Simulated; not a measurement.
## TePt: single point with PBE

The system is TePt.

```xyz
2
Lattice="3.5592 0.0000 0.0000 0.0000 3.5592 0.0000 0.0000 0.0000 3.5592" Properties=species:S:1:pos:R:3 pbc="T T T"
Pt    0.0000    0.0000    0.0000
Te    1.7796    1.7796    1.7796
```

Measurements of this composition are mostly on another form, of space group No. 166.

| Quantity | Value |
| --- | --- |
| Program | unnamed code |
| Task | single point |
| Functional | PBE |
| Potentials or basis | all-electron LAPW, scalar-relativistic |
| Cutoff | 202 eV (chosen from the basis error) |
| Basis error allowed | 0.001 eV/atom |
| k mesh | 8 × 8 × 8 |
| Occupations | fermi-dirac, width 0.05 eV |
| Spin | no spin polarisation |

```json
{
  "Pressure": "-9.7 GPa",
  "Band gap on the k mesh": "none (metal or under the smearing width)"
}
```

Levels at points of the mesh, in eV from the Fermi level:
```tsv
k point	band 25	band 26	band 27	band 28	band 29	band 30	band 31	band 32
(0.00, 0.00, 0.00)	-2.19	-2.19	-1.22	-1.22	-1.22	-0.09	6.73	6.73
(0.00, 0.00, -0.50)	-3.36	-2.13	-1.48	1.96	1.96	4.22	4.77	5.52
(0.00, -0.50, -0.50)	-2.73	-2.73	-1.93	-1.50	-0.36	0.59	7.85	7.85
(-0.50, -0.50, -0.50)	-1.46	-1.46	0.89	0.89	0.89	1.41	1.41	1.41
```

It took 13 s on 1 thread of Arm Neoverse V2 (shared host), peak memory 0.33 GiB.

Spin-orbit coupling is left out, which matters for the levels of Pt, Te.
